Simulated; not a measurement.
## Contact densities of CsBr against volume

```
CELL_PARAMETERS angstrom
0.00000 3.69216 3.69216
3.69216 0.00000 3.69216
3.69216 3.69216 0.00000
ATOMIC_POSITIONS crystal
Cs 0.00000 0.00000 0.00000
Br 0.50000 0.50000 0.50000
```

Atoms are numbered in the order listed.

The structure comes from a relaxation in the same program, started in the rocksalt type, and has space group Fm-3m. Whether it is a known phase or the ground state wasn't checked.

Spin–orbit coupling is left out, though it moves levels of the heavy atoms by tenths of an eV or more.

These are results of an electronic-structure code, DFT, PBE, all-electron PAW with datasets made for the crystal, scalar-relativistic, not measurements.

Sampling and basis: a Γ-centred 10×10×10 k mesh, Fermi–Dirac smearing of 0.03 eV, cutoff 180 eV (chosen by the program for this cell), no spin polarisation.

The contact density is the mean electron density over the nuclear volume; its changes follow the s electrons' response to bonding and compression. Changes below are taken from the unscaled cell, where it is 1.90031e+06 e/Å³ at Cs1, 293311 e/Å³ at Br2.

The datasets are made afresh for each cell, so very small changes are uncertain. Scalar relativity leaves out the p1/2 density at heavy nuclei.

Task: Tabulate the changes with volume.

Result: 
```json
{"V/V(cell)": "0.9500", "P (GPa)": "0.6", "Δρ(0) Cs1 (e/Å³)": "0.90", "Δρ(0) Br2 (e/Å³)": "-0.12"}
{"V/V(cell)": "1.0000", "P (GPa)": "0.0", "Δρ(0) Cs1 (e/Å³)": "0.00", "Δρ(0) Br2 (e/Å³)": "0.00"}
{"V/V(cell)": "1.0500", "P (GPa)": "-0.4", "Δρ(0) Cs1 (e/Å³)": "-0.78", "Δρ(0) Br2 (e/Å³)": "0.13"}
```

Cost: 3 timed runs behind this (inputs of 2 atoms) took 7.9 to 13 s of wall time each, on one thread (processor not recorded). The program was a development build.
